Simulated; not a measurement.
**LaAs from a semilocal functional to hybrids**

Space group Fm-3m (No. 225). a = 6.125 Å, b = 6.125 Å, c = 6.125 Å, α = 90.00°, β = 90.00°, γ = 90.00°
```json
{"atom": "La", "site": "4b", "symmetry": "m-3m", "x": "0.5000", "y": "0.0000", "z": "0.0000"}
{"atom": "As", "site": "4a", "symmetry": "m-3m", "x": "0.0000", "y": "0.0000", "z": "0.0000"}
```

All runs: unnamed code, plane waves and PAW, scalar-relativistic (no spin–orbit coupling), 6×6×6 k-mesh, Gaussian smearing of 0.05 eV, no spin polarisation. Semilocal reference PBE: gap zero (metallic on this mesh), pressure 2.4 GPa. The hybrids carry no U.

Q: What gap and pressure does HSE06-type hybrid with an exact-exchange fraction of 0.5 give at this geometry?

A: Gap 0.33 eV, pressure 2.1 GPa.

Q: And the other functionals?

A: 
```json
{"functional": "HSE06-type hybrid with a screening parameter of 0.15 Å⁻¹", "gap": "about zero (bands touch within the smearing)", "pressure (GPa)": "2.1", "cutoff (eV)": "420", "core-seconds": "67"}
{"functional": "HSE06-type hybrid with an exact-exchange fraction of 0.15 and a screening parameter of 0.5 Å⁻¹", "gap": "zero (metallic on this mesh)", "pressure (GPa)": "2.3", "cutoff (eV)": "420", "core-seconds": "64"}
{"functional": "HSE06-type hybrid with a screening parameter of 0.1 Å⁻¹", "gap": "0.14 eV", "pressure (GPa)": "2.2", "cutoff (eV)": "420", "core-seconds": "68"}
{"functional": "HSE06-type hybrid with an exact-exchange fraction of 0.5", "gap": "0.33 eV", "pressure (GPa)": "2.1", "cutoff (eV)": "420", "core-seconds": "70"}
{"functional": "PBE0", "gap": "0.49 eV", "pressure (GPa)": "2.3", "cutoff (eV)": "420", "core-seconds": "120"}
{"functional": "B3LYP", "gap": "0.51 eV", "pressure (GPa)": "5.3", "cutoff (eV)": "420", "core-seconds": "75"}
{"functional": "PBE0-type hybrid with an exact-exchange fraction of 0.5", "gap": "1.50 eV", "pressure (GPa)": "2.2", "cutoff (eV)": "420", "core-seconds": "73"}
```

In the PBE0 form, going from an exact-exchange fraction of 0.25 to 0.50 opens the gap by 1.01 eV, or 0.41 eV for each tenth. On shared hosts the hybrid runs at the reference's cutoff took roughly 49 to 96 times the core time of the semilocal one on the same mesh, with some more bands.

Caveats: core times come from shared hosts and scatter; filled bands differ between k-points; gaps are read on a coarse mesh; stress loosely converged; the cell was built on a prototype listed for this compound, which may not be its ambient form.

Whether LaAs comes out as a metal or a semiconductor depends here on the amount and range of exact exchange. The states involved are mainly filled As 4p and empty La 5d, whose slight overlap makes rock-salt LaAs a compensated semimetal in experiment. The gaps from the more strongly exchange-weighted hybrids therefore disagree with the known behaviour, probably because their nonlocal exchange is too weakly screened for a system with free carriers. The long-range part matters most: at an exact-exchange fraction of 0.5, the gap is 0.33 eV with screening and 1.50 eV without it.

The pressure does not follow the gap. It stays between 2.1 and 2.4 GPa for every functional except B3LYP, whose 5.3 GPa suggests a preference for a larger cell that stems from its semilocal part rather than from gap opening. The metallic PBE result agrees with experiment in character, but that alone does not validate its band overlap or carrier density.

Hardware for the timed runs behind this: 4 threads of Intel Xeon Platinum 8488C (Sapphire Rapids). The machines were shared with other jobs. The program was a development build.
